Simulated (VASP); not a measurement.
# Ni₃Si: convergence, optical spectrum of independent particles

Ni₃Si, R-3m (no. 166), 4 atoms in the cell. PBE, spin-orbit coupling, independent-particle dielectric function; PAW potentials Ni, Si (PBE set). VASP 6.6.1.

Wanted: intraband plasma frequency within 5 %; spectrum broadened by 0.3 eV (imaginary part of ε) within 12 %.

POSCAR:
```
SiNi3
1.0
    1.2928041287      0.7464008117      7.6619893310
   -1.2928041287      0.7464008117      7.6619893310
    0.0000000000     -1.4928016234      7.6619893310
Ni Si
3 1
Direct
    0.2547330000      0.2547330000      0.2547330000
    0.5000000000      0.5000000000      0.5000000000
    0.7452670000      0.7452670000      0.7452670000
    0.0000000000      0.0000000000      0.0000000000
```

## k mesh

| k mesh | Intraband plasma frequency (eV) | Spectrum broadened by 0.3 eV (imaginary part of ε), largest deviation against the largest value | Time (s) |
|---|---|---|---|
| 10 × 10 × 10 | 4.392 | 1.8 % | 2394 |
| 13 × 13 × 13 (reference) | 4.526 | 0 % | 2789 |

## Question

The rows run from the loosest to the tightest. For each series: choose the loosest value from which every tighter one stays within half of the tolerance.

## Answer

- k mesh: 13 × 13 × 13, the tightest run, since the next looser one is off by more than half of the tolerance (convergence isn't shown beyond it)

The chosen settings are those of the reference run.

## The input

INCAR.step1:
```
SYSTEM = SiNi3
  PREC = Accurate
  ENCUT = 320
  ISMEAR = 0
  SIGMA = 0.1
  EDIFF = 1E-7
  LASPH = .True.
  KPAR = 4
  LWAVE = .False.
  LCHARG = .True.
  LSORBIT = .True.
  GGA_COMPAT = .False.
  MAGMOM = 0 0 1 0 0 1 0 0 1 0 0 0
  LMAXMIX = 4
  NELM = 150
  AMIX = 0.2
  BMIX = 1E-4
  AMIX_MAG = 0.8
  BMIX_MAG = 1E-4
```

INCAR.step2, as INCAR.step1 but for:
```
- SIGMA = 0.1
- EDIFF = 1E-7
- LCHARG = .True.
+ SIGMA = 0.3
+ EDIFF = 1E-6
+ LCHARG = .False.
+ ICHARG = 11
+ LOPTICS = .True.
+ NBANDS = 70
+ NEDOS = 3000
+ OMEGAMAX = 30
+ CSHIFT = 0.2
```

KPOINTS.step1:
```
k-points
0
Gamma
  12 12 12
```

KPOINTS.step2:
```
Automatic mesh
0
Gamma
  13 13 13
  0 0 0
```

Commands (each step's output is kept before the next begins):
```
cat potpaw_PBE.64/Ni/POTCAR potpaw_PBE.64/Si/POTCAR > POTCAR
cp INCAR.step1 INCAR
cp KPOINTS.step1 KPOINTS
mpirun -np 4 vasp_ncl > vasp.out
cp INCAR.step2 INCAR
cp KPOINTS.step2 KPOINTS
mpirun -np 4 vasp_ncl > vasp.out
```

Limits: The anomalous Hall sum needs a far denser mesh than this one, so only its order of size counts; spectra are compared up to 10 eV; the smearing width was kept fixed.

The chosen input took VASP 6.6.1 2789 s on 4 cores (Intel Xeon 6975P-C (Granite Rapids)), a shared host.
